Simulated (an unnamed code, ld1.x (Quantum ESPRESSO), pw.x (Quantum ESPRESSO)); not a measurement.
# lanthanum: does the TM potential hold in the solid?

lanthanum (La), norm-conserving Troullier–Martins (Kleinman–Bylander form), made with ld1.x (Quantum ESPRESSO) 7.5 (PBE, scalar-relativistic). Core [Xe], reference 4f0 5d1 6s2 6p0. Waves: 6p (bound, empty): rc 4.00 bohr; 5d (bound): rc 2.85 bohr; 4f (bound, empty): rc 1.80 bohr; 6s (bound): rc 2.80 bohr. Local part: the s channel. Core correction: a·sin(br)/r model core, default radius (core density twice the valence density).

Crystal test: sc La in pw.x 7.5, no spin, 10³ k-points, Fermi–Dirac smearing 0.01 Ry, cutoffs 50/200 Ry. The reference is all-electron LAPW (unnamed code) with the same functional, mesh and smearing; V0 and B0 come from Birch–Murnaghan fits to the pressures at five volumes. Errors are pseudo minus all-electron; Δ is the rms difference of the E(V) curves that follow from these fits, minima aligned, over ±6 % about the mean V0. Mesh and smearing are coarse, so the numbers serve the comparison and aren't converged zero-temperature values; the lattice is a test structure that the element need not adopt.

All-electron: a0 = 3.331 Å (V0 = 36.94 Å³/atom), B0 = 22.3 GPa.

How far does the potential miss the all-electron equation of state?

mean pressure error (GPa): +2.03. The pressure does not cross zero within the volumes sampled, so no fit is given. The largest radius (4.00 bohr) exceeds half the bond length (3.15 bohr), so the spheres overlap, which is one possible source of error among others. This is a poor potential for the solid. Atomic configuration tests: 2 of 7 tests not solved or not reliable. The logarithmic derivative shows an extra or strongly shifted pseudo pole above the reference energy (s near 0.84 Ry).

```csv
V (Å³/atom),P all-electron (GPa),P pseudo (GPa)
35.159,1.20,3.37
36.084,0.55,2.66
37.009,-0.04,2.00
37.934,-0.56,1.41
38.859,-1.03,0.86
```

At the middle volume, how do free energy and pressure move when the wave cutoff is lowered (ecutrho kept at four times it)?

```csv
cutoff (Ry),shift of F (meV/atom),shift of P (GPa)
22,+32.8,+0.60
30,+23.3,+0.62
40,+16.6,+0.43
```

The run at the middle volume (56 k-points, 6 iterations) took about 7.1 s on one core of a shared host (Neoverse-V2, 96 threads, 742 GiB, load 61).
